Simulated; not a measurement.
Calculated with an electronic-structure code: Tb₂Al₃Si₂, single run

Run with:

```bash
dft run input.yaml --threads 1 --pin off --max-ram 2560MiB --backend cpu --events-out ev --progress --plain --runs-dir out
```

The input file (plane waves):

```yaml
crystal:
  lattice:
    - [0.063835, 4.019471, 0.062964]
    - [4.978797, -1.929311, -0.027463]
    - [1.247031, -0.08084, -6.476179]
  atoms:
    - { symbol: Tb, position: [0.602067, 0.172735, 0.671758], spin: 6.0 }
    - { symbol: Tb, position: [0.377392, 0.753756, 0.329874], spin: -6.0 }
    - { symbol: Al, position: [0.982379, 0.999426, 0.970411] }
    - { symbol: Al, position: [0.317101, 0.613452, 0.851905] }
    - { symbol: Al, position: [0.643685, 0.356995, 0.151126] }
    - { symbol: Si, position: [0.113631, 0.22197, 0.358287] }
    - { symbol: Si, position: [0.907891, 0.789072, 0.672955] }
kpoints:
  mp_grid: { grid: [5, 4, 3], shift: [0.5, 0.0, 0.0] }
magnetization:
  spin_polarized: true
scf:
  occupations: { method: fermi_dirac }
  algorithm: density_mixing
  lower_state_search: "off"
hamiltonian:
  pseudopotentials: { kind: nc }
  xc: pbe
  hubbard:
    projectors: all-electron-ortho-atomic
    sites: [{ species: Tb, l: f, u_eff: 6.66 }]
basis:
  ecutwfc: 420
output:
  forces: true
  stress: true
  eigenvalues: true
```

Origin of the cell: a strained cell with displaced atoms, so it need not be a known compound.

Output:

```
Error: no pseudopotential record for Tb at <dir> Nothing was run.
  By this build's list the table `kind: nc`, `accuracy: standard` of `hamiltonian.pseudopotentials` has no Tb in this build's library.
Fix: take Tb from another table that serves this run, or name a record of your own for Tb alone.
  `kind`, and `accuracy` or `source` (`level` with this project's own files alone, `core` of norm-conserving files with no table named), under `hamiltonian.pseudopotentials` apply to every element of the deck. For PBE this build's library has files of Tb, which may not all serve this run, under
    kind: nc       accuracy: lanthanide_3plus (`lanthanide_3plus` for 3+ ions alone)
    kind: paw      source: dft or jth, or accuracy: standard or stringent (the limits of `source: dft`: that key's Limitations)
  To change Tb alone, name a record of the deck's `kind` under `hamiltonian.pseudopotentials.paw`, as `Tb: <path>` (`python -m dft.pseudopotential add <file.upf> <file.paw>` makes one from a UPF file).
  `python` is the interpreter of the environment that holds the engine's wheel, or a checkout's `.venv/bin/python`.
```

The program refused the input.

Caveats: no spin-orbit coupling, though heavy elements are present; the k mesh is coarse if the cell is a metal.

Cost: the run behind this (7 atoms in its input) lasted 0.03 s of wall time on one thread of AMD EPYC 9R45 (Zen 5), with a peak memory of 0.08 GiB. The host was shared, and the program was a development build.
